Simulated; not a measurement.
Computed with DFT PBE, scalar-relativistic, plane waves, PAW. The screen uses 420 eV, coarse Γ-centred meshes (up to 0.6 Å⁻¹ on the start cell), Gaussian smearing of 0.2 eV, tolerances of 0.08 eV/Å and 0.8 GPa and 16 steps at most, with the symmetry of each start kept. Magnetic atoms start with parallel moments. Energies are free energies per atom, good to about 0.1 eV/atom between metallic cells, end volumes are rough, and groups of ends are read at 0.1 Å.

The elements of Mn₃B₄ can share one set of fixed sites in Pm-3m (No. 221) in more than one way. Two unrelaxed cells with guessed sizes:

First order: Mn on 3d; B on 3c and 1b.

```cif
data_structure
_symmetry_space_group_name_H-M 'Pm-3m'
_symmetry_Int_Tables_number 221
_cell_length_a 4.2534
_cell_length_b 4.2534
_cell_length_c 4.2534
_cell_angle_alpha 90.000
_cell_angle_beta 90.000
_cell_angle_gamma 90.000
_cell_volume 76.95
loop_
_atom_site_label
_atom_site_type_symbol
_atom_site_symmetry_multiplicity
_atom_site_Wyckoff_symbol
_atom_site_fract_x
_atom_site_fract_y
_atom_site_fract_z
_atom_site_occupancy
Mn1 Mn 3 d 0.50000 0.00000 0.00000 1
B1 B 3 c 0.00000 0.50000 0.50000 1
B2 B 1 b 0.50000 0.50000 0.50000 1
```

Second order: Mn on 3c; B on 1b and 3d.

```cif
data_structure
_symmetry_space_group_name_H-M 'Pm-3m'
_symmetry_Int_Tables_number 221
_cell_length_a 4.4136
_cell_length_b 4.4136
_cell_length_c 4.4136
_cell_angle_alpha 90.000
_cell_angle_beta 90.000
_cell_angle_gamma 90.000
_cell_volume 85.97
loop_
_atom_site_label
_atom_site_type_symbol
_atom_site_symmetry_multiplicity
_atom_site_Wyckoff_symbol
_atom_site_fract_x
_atom_site_fract_y
_atom_site_fract_z
_atom_site_occupancy
Mn1 Mn 3 c 0.00000 0.50000 0.50000 1
B1 B 1 b 0.50000 0.50000 0.50000 1
B2 B 3 d 0.50000 0.00000 0.00000 1
```

**Question.** Which choice of sites is favoured after relaxing, and by what margin per atom?

**Answer.** The second ends lower, by about 0.48 eV/atom. Both keep their space group. The first ends at 9.7 Å³/atom with a = 4.079 Å. Mn is surrounded by 4 B at 2.04 Å; around B on a site of symmetry 4/mmm lie 2 B at 2.04 Å and 4 Mn at 2.04 Å; B on a site of symmetry m-3m is surrounded by 6 B at 2.04 Å. The second ends at 9.4 Å³/atom with a = 4.044 Å. Mn is surrounded by 6 B at 2.02 Å; B on a site of symmetry m-3m is surrounded by 6 Mn at 2.02 Å; B on a site of symmetry 4/mmm is surrounded by 4 Mn at 2.02 Å. The lowest end of the whole screen lies 0.54 eV/atom under the better of the two.

Other magnetic orders may lie lower. Both are trial structures, held by their symmetry.

Cost: of two of the runs behind this (PBE cell relaxation; inputs of 7 atoms), the shorter needed 13 s of wall time and the longer 21 s, on one thread of Intel Xeon Gold 6455B (Sapphire Rapids). Launch command: `dft run input.yaml --threads 1 --pin off --max-ram 2560MiB --backend cpu --events-out ev --progress --plain --runs-dir out`. The hosts were shared with other jobs. The program was a development build.
